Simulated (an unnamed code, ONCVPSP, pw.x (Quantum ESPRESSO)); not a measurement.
# From atom to crystal: ONCV potential for P

```json
{
 "Element": "P (Z = 15)",
 "Generator": "ONCVPSP 4.0.1.1 (patched build)",
 "Type": "optimised norm-conserving Vanderbilt (ONCV)",
 "Functional": "PBEsol",
 "Relativity": "scalar-relativistic",
 "Frozen core": "[Ne]",
 "Valence charge": "5",
 "Reference configuration": "3s2 3p3",
 "Partial waves": "3s: rc 1.65 bohr, ncon 5, nbas 8, qcut 4.4 1/bohr, 1 projector; 3p: rc 1.80 bohr, ncon 4, nbas 7, qcut 4.5 1/bohr, 1 projector; d scattering state at 0.19 Ha: rc 1.85 bohr, ncon 4, nbas 7, qcut 5.9 1/bohr, 2 projectors, debl 1.5 Ha",
 "Local potential": "polynomial inside 1.65 bohr (lpopt 5, dvloc0 0 Ha)",
 "Core correction": "Teter function, fcfact 4, rcfact 1.4"
}
```

Crystal test: bcc P in pw.x 7.5, no spin, 15³ k-points, Fermi–Dirac smearing 0.01 Ry, cutoffs 90/360 Ry. The reference is all-electron LAPW (unnamed code) with the same functional, mesh and smearing; V0 and B0 come from Birch–Murnaghan fits to the pressures at five volumes. Errors are pseudo minus all-electron; Δ is the rms difference of the E(V) curves that follow from these fits, minima aligned, over ±6 % about the mean V0. Mesh and smearing are coarse, so the numbers serve the comparison and aren't converged zero-temperature values; the lattice is a test structure that the element need not adopt.

```csv
V (Å³/atom),P all-electron (GPa),P pseudo (GPa)
13.108,4.85,4.06
13.453,1.72,0.98
13.798,-1.04,-1.73
14.143,-3.49,-4.14
14.488,-5.66,-6.28
```

All-electron: a0 = 3.012 Å (V0 = 13.66 Å³/atom), B0 = 108.0 GPa.

Pseudopotential: mean pressure error (GPa): -0.70; a0 (Å): 3.005; a0 error (%): -0.22; B0 error (%): +0.9; Δ (meV/atom): 2.1.

Q: At the middle volume, how do free energy and pressure move when the wave cutoff is lowered (ecutrho kept at four times it)?

A:

| cutoff (Ry) | shift of F (meV/atom) | shift of P (GPa) |
| --- | --- | --- |
| 40 | +16.5 | -0.31 |
| 54 | +8.1 | +0.13 |
| 72 | +5.4 | -0.04 |

The run at the middle volume (120 k-points, 6 iterations) took about 21 s on one core of a shared host (Intel(R) Xeon(R) Platinum 8175M CPU @ 2.50GHz, 96 threads, 755 GiB, load 34).
